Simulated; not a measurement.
What a trial cell of V3S relaxes into

All numbers below come from DFT PBE, scalar-relativistic, plane waves, PAW. Cutoff 420 eV, Gaussian smearing, Γ-centred meshes. Cell and atoms relax first on a coarse mesh and then on a finer one. In between, the cell is made exact in the group found at 0.06 Å. In metals the finer mesh still leaves noise of several meV/atom or more. The steps can't lower the symmetry of their start. Collinear spin, starting moments V 2.0 (×3) μB; they died out on the coarse mesh, so the last step has no spin.

The guess for V3S was made by a generator: random cell by space group and Wyckoff sites (Im-3m, No. 229). Lengths were set from tabulated atomic sizes, so they are only a guess.

```cif
data_structure
_symmetry_space_group_name_H-M 'Im-3m'
_symmetry_Int_Tables_number 229
_cell_length_a 5.3774
_cell_length_b 5.3774
_cell_length_c 5.3774
_cell_angle_alpha 90.000
_cell_angle_beta 90.000
_cell_angle_gamma 90.000
_cell_volume 155.49
loop_
_atom_site_label
_atom_site_type_symbol
_atom_site_symmetry_multiplicity
_atom_site_Wyckoff_symbol
_atom_site_fract_x
_atom_site_fract_y
_atom_site_fract_z
_atom_site_occupancy
V1 V 6 b 0.50000 0.00000 0.00000 1
S1 S 2 a 0.00000 0.00000 0.00000 1
```

Energies over the elements count from the elements' standard structures at the same level, with no fitted energy shifts.

Question: What does it relax into?

Answer: The symmetry stays Im-3m (No. 229). The volume per atom shrinks by 26.3 %, from 19.4 to 14.3 Å³. The shortest distance goes from 2.69 Å (V–S and V–V) to 2.43 Å (V–S and V–V). The energy falls by about 0.48 eV/atom (the start's value is from the coarse mesh). Conventional cell: a = 4.858 Å. V is surrounded by 2 S at 2.43 Å and 4 V at 2.43 Å; S has 6 V at 2.43 Å.

```
V S
1.0
    -2.42892    2.42892    2.42892
     2.42892   -2.42892    2.42892
     2.42892    2.42892   -2.42892
V S
3 1
Direct
  0.00000 0.50000 0.50000
  0.50000 0.00000 0.50000
  0.50000 0.50000 0.00000
  0.00000 0.00000 0.00000
```

Question: How does it come out in energy, and is it a metal?

Answer: The formation energy is +0.36 eV/atom. The gap on the 14×14×14 mesh of the 4-atom cell is 0 eV (a metal).

The separate elements lie lower, so it is unstable against them.

The last run used Gaussian smearing of 0.10 eV. An odd number of electrons in the primitive cell allows no gap without spin; a larger cell or a magnetic state could open one. No Hubbard U is applied to the 3d shell of V. The reference form of S is held partly by dispersion forces, which this level lacks. Trial moments died out on the coarse mesh, so the last step has no spin; another magnetic start might hold. Symmetry constrained the relaxation, so the result can be a saddle point. Another cell of V3S relaxed alike, in Pm-3n, lies 0.72 eV/atom lower, so this cell isn't the stable form at this level.

Wall time of the runs, where recorded: PBE single point (4 atoms), 11 s; PBE cell relaxation (4 runs, 4 to 8 atoms), 7.1 to 93 s each. They ran on one thread of Intel Xeon at 2.5 GHz (Skylake/Cascade Lake). Launch command: `dft run input.yaml --threads 1 --pin off --max-ram 2560MiB --backend cpu --events-out ev --progress --plain --runs-dir out`. This isn't a like-for-like benchmark. The hosts were shared with other jobs. The program was a development build.
